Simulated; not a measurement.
Method: DFT PBE, scalar-relativistic, plane waves, PAW. Settings: cutoff 420 eV, Γ-centred meshes spaced at most about 0.3 Å⁻¹, and about 0.25 Å⁻¹ or finer for metals (2π included), Gaussian smearing. No spin polarisation.

All energies are static (0 K, no zero-point motion).

Two forms of Sn4F3 were relaxed alike.

1. Space group P4/nmm (No. 129), tetragonal, a = 4.114 Å, c = 17.255 Å. Around Sn on its first site lie 8 F at 2.54 Å; around Sn on its second site lie 4 F at 2.57 Å and 5 Sn at 3.36–3.39 Å; Sn on its third site is surrounded by 1 Sn at 3.11 Å and 8 Sn at 3.32–3.39 Å; Sn on its fourth site is surrounded by 10 Sn at 3.11–3.36 Å; F on a site of symmetry -4m2 is surrounded by 4 Sn at 2.54 Å and 6 F at 2.91–2.99 Å; 1 more site not described.

2. Space group Immm (No. 71), orthorhombic, a = 3.064 Å, b = 9.008 Å, c = 12.238 Å. Around Sn on a site of symmetry m2m lie 2 F at 2.32 Å; around Sn on a site of symmetry mm2 lie 1 F at 2.32 Å, 1 F at 2.47 Å and 2 Sn at 3.06 Å; F on a site of symmetry mmm has 2 Sn at 2.32 Å; around F on a site of symmetry mm2 lie 2 Sn at 2.32 Å, 1 Sn at 2.47 Å, 1 F at 2.65 Å and 2 F at 3.06 Å.

Question: Which would you expect to be lower, and how large is the difference?

Answer: Cell 1 is lower, by 196 meV/atom. Cell 1 has space group P4/nmm (No. 129), 20.9 Å³/atom and no gap on its mesh; cell 2 has space group Immm (No. 71), 24.1 Å³/atom and no gap. Counting F atoms around Sn (those within 1.25 times the shortest such distance or 1.15 times the sum of covalent radii; the shortest distance is added where it is long for a bond; a slash parts the counts of unlike sites), cell 1 has Sn 4 from 2.6 Å/4 from 3.9 Å/4 from 5.3 Å/8 from 2.5 Å and cell 2 has Sn 2 from 2.3 Å. Both come from invented guesses.

No dispersion correction is applied, so the spacing and binding between layers, chains or molecules are poorly described (Immm), and this can change margins and order among such cells. In Immm an odd number of electrons in the primitive cell allows no gap without spin; a larger cell or a magnetic state could open one. Cells relaxed within their symmetry can be saddle points.
